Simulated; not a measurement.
# YbH₂

```
CELL_PARAMETERS angstrom
3.57111 0.00000 0.00000
-1.78555 3.09267 0.00000
0.00000 0.00000 3.93222
ATOMIC_POSITIONS crystal
Yb 0.00000 0.00000 0.00000
H 0.33333 0.66667 0.23020
H 0.66667 0.33333 0.76980
```

Atoms are numbered in the order listed.

The conventional cell has a = 3.571 Å, b = 3.571 Å, c = 3.932 Å, α = 90.00°, β = 90.00°, γ = 120.00°. Yb (atom 1) is surrounded by 6 H at 2.25 Å. H (atom 2) has 3 Yb at 2.25 Å as nearest neighbours.

The cell was built from the CdI2 type and relaxed in the same program, and has space group P-3m1; it needn't be a known or the stable phase.

Where the f shell is localised, expect the real compound to differ from this run without U.

No spin–orbit coupling, which matters for the heavy atoms here.

Levels of theory: DFT, PBE, all-electron LAPW, scalar-relativistic; DFT, PBE, PAW with the program's default frozen-core files, scalar-relativistic.

For LAPW: a Γ-centred 11×11×6 k mesh, Fermi–Dirac smearing of 0.05 eV, basis error target 1 meV/atom, no spin polarisation. PAW takes a cutoff of 420 eV at this cell. The runs share mesh, smearing and spin set-up. Values come from LAPW unless marked.

```yaml
Band_gap: none at this level of theory (metallic, semimetallic, or a small gap that the functional closes)
Density_of_states_at_the_Fermi_level_0.2_eV_bin: 0.41 states/eV per cell
Löwdin_charges_with_0.02_e_of_the_cell_spilling_out_of_the_atomic_basis_so_their_sizes_and_signs_hang_on_that_basis: Yb1 0.33, H2 -0.16 e
Bader_charges_from_the_PAW_run: Yb1 +1.44, H2 -0.72 e
Volume_per_atom: 14.48 Å³
Pressure_at_this_cell: 0.00 GPa
```

Cost: of two timed runs behind this (inputs of 3 atoms), the shorter took 14 s of wall time and the longer 21 s, on one thread (processor not recorded). The program was a development build.
